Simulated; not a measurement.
Theory: DFT PBE, scalar-relativistic, plane waves, PAW, and for the lanthanide a 4f-in-core norm-conserving potential. All cells share a 690 eV cutoff and Γ-centred k meshes spaced at most about 0.3 Å⁻¹ (about 0.25 or finer for metals, 2π included). No spin polarisation.

Each guess is relaxed in cell and atoms at zero pressure, on a coarse mesh first where it starts far from rest and then on a converged one. The steps can't lower the symmetry of the start, but it can rise. Energies are static (0 K, no zero-point motion).

Two unrelaxed guesses for LiTbBr₃:

A.

```xyz
5
Lattice="5.5332 0.0000 0.0000 -2.7666 4.7919 0.0000 0.0000 0.0000 5.3239" Properties=species:S:1:pos:R:3 pbc="T T T"
Li    0.0000    0.0000    0.0000
Tb    0.0000    0.0000    2.6619
Br    2.7666    0.0000    0.0000
Br   -1.3833    2.3959    0.0000
Br    1.3833    2.3959    0.0000
```

B.

```xyz
5
Lattice="5.3404 0.0000 0.0000 -2.6702 4.6250 0.0000 0.0000 0.0000 6.6430" Properties=species:S:1:pos:R:3 pbc="T T T"
Li    0.0000    0.0000    3.3215
Tb    0.0000    0.0000    0.0000
Br    2.6702    0.0000    0.0000
Br   -1.3351    2.3125    0.0000
Br    1.3351    2.3125    0.0000
```

Question: Where do they end, and which end is lower?

Answer: B ends lower, by 0.64 eV/atom. A: P6/mmm at 28.2 Å³/atom → P6/mmm at 37.8 Å³/atom; B: P6/mmm at 32.8 Å³/atom → P6/mmm at 44.7 Å³/atom. Counting Br atoms around Li and Tb (those within 1.25 times the shortest such distance or 1.15 times the sum of covalent radii, 1.27 where that leaves under three; the shortest distance is added where it exceeds 1.18 times the sum of covalent radii), the end of A has Li 6 from 3.2 Å, Tb 12 from 4.2 Å and the end of B has Li 12 from 4.5 Å, Tb 6. End of A. Conventional cell: a = 6.360 Å, c = 5.398 Å. Around Li lie 2 Tb at 2.70 Å and 6 Br at 3.18 Å; Tb is surrounded by 2 Li at 2.70 Å; Br has 4 Br at 3.18 Å and 2 Li at 3.18 Å. End of B. Conventional cell: a = 6.273 Å, c = 6.559 Å. Li is surrounded by 2 Tb at 3.28 Å; Tb has 6 Br at 3.14 Å and 2 Li at 3.28 Å; around Br lie 4 Br at 3.14 Å and 2 Tb at 3.14 Å.

Ends held by symmetry can be saddle points. Neither end is the lowest form computed: that has space group P4mm (No. 99) and lies 0.81 eV/atom below the better end. In P6/mmm at 44.7 Å³/atom, P6/mmm at 37.8 Å³/atom an odd number of valence electrons (the lanthanide is held trivalent, its 4f shell in the core) allows no gap without spin; another valence of the lanthanide, a larger cell or a magnetic state could open one. Some candidate types were left out of the draw beforehand, so a known form may be missing.

The lanthanide is trivalent by construction, without f bands, f moments or other valences.
